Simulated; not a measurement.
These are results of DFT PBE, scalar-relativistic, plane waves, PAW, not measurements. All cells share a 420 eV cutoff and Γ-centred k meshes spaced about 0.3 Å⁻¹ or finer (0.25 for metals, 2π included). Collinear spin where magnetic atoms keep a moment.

Relaxed structures of NiGe₂O₅, with energies over the first row. Coordination counts O atoms around Ge and Ni (those within 1.25 times the shortest such distance or 1.15 times the sum of covalent radii; a plus sign parts nearer from farther groups; a slash parts the counts of unlike sites).

| # | form | sites | V (Å³/atom) | coordination | ΔE (meV/atom) | moments |
| --- | --- | --- | --- | --- | --- | --- |
| 1 | P4/mmm | Ni 1c; Ge 2e; O 4n, 1d | 17.6 | Ni 2+4, Ge 4 | 0 | ferromagnetic moments up to 1.2 μB |
| 2 | P4/mmm | Ni 1d; Ge 1a, 1b; O 2g, 2e, 1c | 13.0 | Ni 4, Ge 2/6 | 29 | ferromagnetic moments up to 0.9 μB |

A further structure, relaxed alike (no moments):

```
CELL_PARAMETERS angstrom
1.50723 0.87020 12.75924
-1.50723 0.87020 12.75924
0.00000 -1.74040 12.75924
ATOMIC_POSITIONS crystal
Ni 0.00000 0.00000 0.00000
Ge 0.12812 0.12812 0.12812
Ge 0.87188 0.87188 0.87188
O 0.50000 0.50000 0.50000
O 0.35602 0.35602 0.35602
O 0.64398 0.64398 0.64398
O 0.22911 0.22911 0.22911
O 0.77089 0.77089 0.77089
```

Task: Where does it fall in the ranking, and at what energy?

Result: It is the lowest, 224 meV/atom below row 1, with space group R-3m (No. 166) and 12.6 Å³/atom. Counting O atoms around Ge and Ni, this cell has Ni 6, Ge 3+3 and row 1 has Ni 2+4, Ge 4. Around Ni lie 6 O at 1.94 Å; Ge has 3 O at 1.97 Å and 3 O at 2.28 Å; O on a site of symmetry -3m has 6 Ge at 2.28 Å; O on a site of symmetry 3m is surrounded by 3 Ni at 1.94 Å; 1 more site not described.

For metals, differences of a few meV/atom aren't resolved. No dispersion correction is applied, so the spacing and binding between layers, chains or molecules are poorly described (R-3m), and this can change margins and order among such cells. In such compounds of Ni a zero gap at this level may well be an artefact, since no Hubbard U is applied. A magnetic state wasn't ruled out in cells without spin, among them R-3m. Another magnetic order may lie lower. Cells relaxed within their symmetry can be saddle points. Some candidate types were left out of the draw beforehand, so a known form may be missing.

Cost: 4 of the runs behind this (inputs of 8 atoms; 1 unconverged or failed) lasted 4.1 to 13 min of wall time each, on one thread of Arm Neoverse V2. Launch command: `dft run input.yaml --threads 1 --pin off --max-ram 2560MiB --backend cpu --events-out ev --progress --plain --runs-dir out`. The hosts were shared, so the times are rough. The program was a development build.
